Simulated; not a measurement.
Relaxing BPd2

All numbers below come from DFT PBE, scalar-relativistic, plane waves, PAW. Cutoff 420 eV, Γ-centred k mesh, Gaussian smearing, no spin polarisation in the final step.

The start puts BPd2 on the fluorite structure type (Fm-3m, No. 225), with B in place of Ca, Pd in place of F, at a guessed volume.

```yaml
crystal:
  lattice:
    - [0.00000, 2.64580, 2.64580]
    - [2.64580, 0.00000, 2.64580]
    - [2.64580, 2.64580, 0.00000]
  atoms:
    - { symbol: B, position: [0.00000, 0.00000, 0.00000] }
    - { symbol: Pd, position: [0.25000, 0.25000, 0.25000] }
    - { symbol: Pd, position: [0.75000, 0.75000, 0.75000] }
```

Cell and atoms relax at zero pressure; the relaxation can't lower the symmetry of the start. After a coarse first stage the cell is made exact in the group found at 0.06 Å.

The zero of energy is the elements' standard structures at the same level; no fitted shifts are applied.

(1) What does it relax into?

(2) What are its volume, energy, density and gap?

Answers

(1) It keeps Fm-3m (No. 225). The result has the fluorite structure. Conventional cell: a = 5.357 Å. B has 8 Pd at 2.32 Å; Pd has 4 B at 2.32 Å and 6 Pd at 2.68 Å.

Space group Fm-3m (No. 225). a = 5.357 Å, b = 5.357 Å, c = 5.357 Å, α = 90.00°, β = 90.00°, γ = 90.00°
| atom | site | symmetry | x | y | z |
| --- | --- | --- | --- | --- | --- |
| B | 4a | m-3m | 0.0000 | 0.0000 | 0.0000 |
| Pd | 8c | -43m | 0.2500 | 0.7500 | 0.7500 |

(2) The volume per atom is 12.81 Å³, the density is 9.66 g/cm³ and the energy over the elements is -0.14 eV/atom. The gap on the 16×16×16 mesh is 0 eV (a metal).

The final run used a 16×16×16 mesh on its 3-atom cell and 0.10 eV smearing. For metals, differences of a few meV/atom aren't resolved. Symmetry constrained the relaxation, so the result can be a saddle point.

Timing: 5 timed runs behind this took 0.82 to 22 s of wall time each (median 4.2 s), on 1 to 8 threads of Arm Neoverse V1 (where recorded). For example: PBE single point, 1 s on one thread; PBE cell relaxation (2 runs), 4.2 to 22 s each on one thread. Launch command of the longest: `dft run input.yaml --threads 1 --pin off --max-ram 2560MiB --backend cpu --events-out ev --progress --plain --runs-dir out`. The times give a sense of scale, and aren't a controlled comparison. Some hosts were shared with other jobs. The program was a development build.
